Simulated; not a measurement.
## Trial structures of B: starts and ends

Computed with an electronic-structure code, DFT PBE, scalar-relativistic, plane waves, PAW. All cells share a 420 eV cutoff and Γ-centred k meshes spaced at most about 0.3 Å⁻¹ (about 0.25 or finer for metals, 2π included). No spin polarisation in the final relaxations.

Each guess was relaxed in cell and atoms at zero pressure, within the symmetry of its start. These are static total energies at zero pressure. Coordination counts all near atoms (those within 1.25 times the shortest such distance or 1.15 times the sum of covalent radii, 1.27 where that leaves under three; a plus sign parts nearer from farther groups; a slash parts the counts of unlike sites).

| guess | made from | start group | V start (Å³/atom) | end group | V end (Å³/atom) | coordination at the end | gap on mesh (eV) | E over the lowest end (meV/atom) |
| --- | --- | --- | --- | --- | --- | --- | --- | --- |
| 1 | one element on all sites of the Nd2O3 type | P321 | 7.7 | P6/mmm | 7.0 | B 4+4/9 | 0 | 140 |
| 2 | close-packed layers stacked ABABACB | P-3m1 | 7.3 | P-3m1 | 6.5 | B 6+6 | 0 | 732 |
| 3 | close-packed layers stacked ABCAB | P-3m1 | 7.3 | P-3m1 | 6.6 | B 6/1+6/7 | 0 | 0 |
| 4 | random cell | P2/m | 7.1 | ? | ? | ? | ? | ? |

Guess 4 as it starts:

Space group P2/m (No. 10). a = 1.766 Å, b = 2.090 Å, c = 2.047 Å, α = 90.00°, β = 110.18°, γ = 90.00°
```json
{"atom": "B", "site": "1f", "symmetry": "2/m", "x": "0.0000", "y": "0.5000", "z": "0.5000"}
```

**Question.** Fill in the missing row: what does this guess relax into, and where does it rank?

**Answer.** It ends in space group P6/mmm (No. 191), with a = 1.712 Å, c = 4.021 Å, 10.2 Å³/atom and no gap. It lies 104 meV/atom over the lowest end, above guess 3 and below guess 1. Counting all near atoms, this end has B 6 and the lowest (guess 3) has B 6/1+6/7.

```yaml
crystal:
  lattice:
    - [1.71197, 0.00000, 0.00000]
    - [-0.85598, 1.48261, 0.00000]
    - [0.00000, 0.00000, 4.02074]
  atoms:
    - { symbol: B, position: [0.00000, 0.00000, 0.50000] }
```

No dispersion correction is applied, so the spacing and binding between layers, chains or molecules are poorly described (P6/mmm at 10.2 Å³/atom), and this can change margins and order among such cells. Cells relaxed within their symmetry can be saddle points. The part of the Crystallography Open Database at hand lists B in space groups No. 58, 134, 166; no cell shown has one of them. Some types were kept out of the candidates beforehand, so the set may lack a known form.

Run times: 4 of the runs behind this (PBE cell relaxation) took 9.1 to 36 s of wall time each, on one thread of Intel Xeon 6975P-C (Granite Rapids). Launch command: `dft run input.yaml --threads 1 --pin off --max-ram 2560MiB --backend cpu --events-out ev --progress --plain --runs-dir out`. The hosts were shared with other jobs. The program was a development build.
